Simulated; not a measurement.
# Electric field gradients in CaF2

```
CELL_PARAMETERS angstrom
3.60884 0.00000 0.00000
-1.80442 3.12534 0.00000
0.00000 0.00000 5.09027
ATOMIC_POSITIONS crystal
Ca 0.00000 0.00000 0.00000
F 0.33333 0.66667 0.18816
F 0.66667 0.33333 0.81184
```

Atoms are numbered in the order listed.

The cell was built from the CdI2 type and relaxed in the same program, and has space group P-3m1; it needn't be a known or the stable phase.

Levels of theory: DFT, PBE, all-electron PAW with datasets made for the crystal, scalar-relativistic; DFT, PBE, PAW with the program's default frozen-core files, scalar-relativistic.

For the crystal-made all-electron datasets (AE datasets): a Γ-centred 13×13×7 k mesh, Fermi–Dirac smearing of 0.05 eV, cutoff 300 eV (chosen by the program for this cell), no spin polarisation. PAW takes a cutoff of 420 eV at this cell. The runs share mesh, smearing and spin set-up.

Vzz is the principal value of largest size of the traceless field-gradient tensor, in 10²¹ V/m², and η = (Vxx − Vyy)/Vzz with |Vzz| ≥ |Vyy| ≥ |Vxx|.

**Question.** Give the field gradient at each independent site.

**Answer.** 
| site | site symmetry | Vzz (η), AE datasets | Vzz (η), PAW |
| --- | --- | --- | --- |
| Ca1 | -3m. | 4.58 (η = 0.00) | 4.60 (η = 0.00) |
| F2 | 3m. | -1.51 (η = 0.00) | -1.53 (η = 0.00) |

**Question.** Taking Q(Ca-43) = -0.0408 b, what quadrupole coupling constant follows at Ca1 from AE datasets?

**Answer.** Cq = eQVzz/h = 24.180 MHz × -0.0408 × (4.58) = -4.52 MHz.

Time and hardware: of two timed runs behind this (inputs of 3 atoms), the shorter took 20 s of wall time and the longer 23 s, on one thread (processor not recorded). The program was a development build.
